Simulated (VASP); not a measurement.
Runs of VASP 6.6.1 on BPt. It takes space group I4/mmm (No. 139, tetragonal). The conventional cell has a = 3.223 Å, b = 3.223 Å, c = 4.503 Å, α = 90.00°, β = 90.00°, γ = 90.00°. Around B (site symmetry 4/mmm) lie 6 Pt at 2.25 to 2.28 Å. Pt (site symmetry 4/mmm) has 6 B at 2.25 to 2.28 Å as nearest neighbours. The cell was built by a generator and needn't be a form met in nature.

| task | level | potentials or basis | spin | cell | k mesh | cutoff (eV) | smearing | gap on the mesh (eV) | pressure (GPa) |
| --- | --- | --- | --- | --- | --- | --- | --- | --- | --- |
| single point | PBE | VASP PAW PBE potentials, release 64 (B, Pt) | off | as given | 12 × 12 × 12 | 520 | fermi-dirac 0.05 eV | none | -0.9 |
| relaxation of the atoms | LDA | VASP PAW LDA potentials, release 64 (B, Pt) | off | atoms relaxed | 12 × 12 × 12 | 520 | gaussian 0.05 eV | none | -11.6 |
| relaxation of cell and atoms | PBE | VASP PAW PBE potentials, release 64 (B, Pt) | off | relaxed | 12 × 12 × 12 | 600 | gaussian 0.05 eV | none | 0.0 |
| density of states | PW91+D3(BJ) | VASP PAW PBE potentials, release 54 (B, Pt) | non-collinear, ferromagnetic start | as given | 9 × 9 × 9 | 520 | tetrahedron | none | (a) |

Q: Estimate the missing entries.

A: (a) -3.7.

Caveats: the relaxation stopped at its first step, so nothing moved (some runs); the PAW data sets were made with another functional, which shifts forces and pressure a little (some runs); pairwise dispersion overbinds metals, which lowers pressure and volume (some runs); tetrahedron occupations give inexact forces and stress in metals (some runs).

A k mesh can miss the band edges, and the runs leave out spin-orbit coupling on Pt.

A gap of «none» marks a metal or a gap under the smearing width.

Timing: 4 timed runs behind this (inputs of 2 atoms) took 28 s to 6.1 min of wall time each, on one MPI rank of Intel Xeon Platinum 8375C (Ice Lake). For example: LDA relaxation, 28 s; PBE single point, 43 s; PBE cell relaxation, 2.5 min. The times give a sense of scale, and aren't a controlled comparison. The hosts were shared with other jobs.
